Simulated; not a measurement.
This Al3BSb4 structure is the end of a relaxation. The cell was found from a structure generator's guess, not taken from experiment.

Level of theory: DFT PBE, scalar-relativistic, plane waves, PAW. Cutoff 420 eV, Γ-centred mesh, Gaussian smearing, no spin polarisation.

```cif
data_structure
_symmetry_space_group_name_H-M 'P 1'
_symmetry_Int_Tables_number 1
_cell_length_a 4.2094
_cell_length_b 4.2094
_cell_length_c 12.2081
_cell_angle_alpha 90.000
_cell_angle_beta 90.000
_cell_angle_gamma 90.000
_cell_volume 216.31
loop_
_atom_site_label
_atom_site_type_symbol
_atom_site_fract_x
_atom_site_fract_y
_atom_site_fract_z
_atom_site_occupancy
Al1 Al 0.00000 0.00000 0.73507 1
Al2 Al 0.50000 0.50000 0.00000 1
Al3 Al 0.00000 0.00000 0.26493 1
B1 B 0.50000 0.50000 0.50000 1
Sb1 Sb 0.50000 0.00000 0.60126 1
Sb2 Sb 0.00000 0.50000 0.86741 1
Sb3 Sb 0.50000 0.00000 0.13259 1
Sb4 Sb 0.00000 0.50000 0.39874 1
```

Formation energies are uncorrected and refer to the elements' standard structures at the same level.

Problem. Find its symmetry and describe it.

Solution. P-4m2 (No. 115), with Al and B ordered on zinc blende sites. Conventional cell: a = 4.209 Å, c = 12.208 Å. Around Al on a site of symmetry 2mm lie 4 Sb at 2.65–2.66 Å; around Al on a site of symmetry -4m2 lie 4 Sb at 2.66 Å; B is surrounded by 4 Sb at 2.44 Å; Sb on its first site is surrounded by 2 B at 2.44 Å and 2 Al at 2.66 Å; 1 more site not described.

Problem. What is its formation energy per atom?

Solution. +0.087 eV/atom. A positive value: parting into the elements would lower its energy.

Problem. Is it a metal?

Solution. No, the gap on the 8×8×4 mesh is 0.19 eV.

The last run used an 8×8×4 mesh (in the run's order of axes) for its 8-atom cell and Gaussian smearing of 0.01 eV. These runs have no spin–orbit coupling, which can matter for Sb. Kohn–Sham gaps at this level usually fall short of measured ones. The missing spin–orbit coupling can work the other way here. Small gaps are read on the mesh alone, and bands can cross between its points. Symmetry constrained the relaxation, so the result can be a saddle point. Another cell of Al3BSb4 relaxed alike, in P-43m, lies 15 meV/atom lower, so this cell isn't the stable form at this level.

Wall-clock times with 8 atoms in the input, where recorded: PBE single point, 8.5 s; PBE cell relaxation (3 runs), 71 s to 3.6 min each. They ran on one thread of Arm Neoverse V1. Launch command: `dft run input.yaml --threads 1 --pin off --max-ram 2560MiB --backend cpu --events-out ev --progress --plain --runs-dir out`. Each time covers all that its run computed. The hosts were shared, and the program was a development build.
